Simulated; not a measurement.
**TaN (P-6m2)**

Computed with DFT PBE, scalar-relativistic, plane waves, PAW.

Plane waves to 420 eV, a k mesh through Γ of 18×18×10 on the computed 4-atom cell and Gaussian smearing (0.10 eV); no spin polarisation.

The structure is relaxed at this level of theory with its symmetry kept, and needn't be the ground state of this composition.

```cif
data_structure
_symmetry_space_group_name_H-M 'P-6m2'
_symmetry_Int_Tables_number 187
_cell_length_a 3.5508
_cell_length_b 3.5508
_cell_length_c 4.6154
_cell_angle_alpha 90.000
_cell_angle_beta 90.000
_cell_angle_gamma 120.000
_cell_volume 50.39
loop_
_atom_site_label
_atom_site_type_symbol
_atom_site_symmetry_multiplicity
_atom_site_Wyckoff_symbol
_atom_site_fract_x
_atom_site_fract_y
_atom_site_fract_z
_atom_site_occupancy
Ta1 Ta 1 b 0.00000 0.00000 0.50000 1
Ta2 Ta 1 c 0.33333 0.66667 0.00000 1
N1 N 1 a 0.00000 0.00000 0.00000 1
N2 N 1 f 0.66667 0.33333 0.50000 1
```

```json
{
 "Space group": "P-6m2 (No. 187)",
 "Volume per atom": "12.60 Å³",
 "Formation energy from the elements' standard states (uncorrected)": "-0.531 eV/atom",
 "Kohn–Sham band gap": "none (metal)",
 "Density of states at the Fermi level": "2.2 states/eV per cell",
 "Orbital (Löwdin) character within 0.5 eV of the Fermi level": "Ta 5d 79 %, N 2p 12 %",
 "Bader charge by site (e)": "Ta (1 in the cell) 1.86, Ta (1 in the cell) 1.42, N (1 in the cell) -1.76, N (1 in the cell) -1.53"
}
```

Spin-orbit coupling is left out, which matters for the bands of heavy elements.

The cell was found from a structure generator's guess, not taken from experiment. Löwdin shares on free-atom orbitals overweight diffuse shells.

Wall-clock times with 4 atoms in the input, where recorded: PBE cell relaxation, 57 s; PBE single point, 68 s. They ran on one thread of Intel Xeon 6975P-C (Granite Rapids). Launch command: `dft run input.yaml --threads 1 --pin off --max-ram 2560MiB --backend cpu --events-out ev --progress --plain --runs-dir out`. Each time covers all that its run computed. The hosts were shared, and the program was a development build.
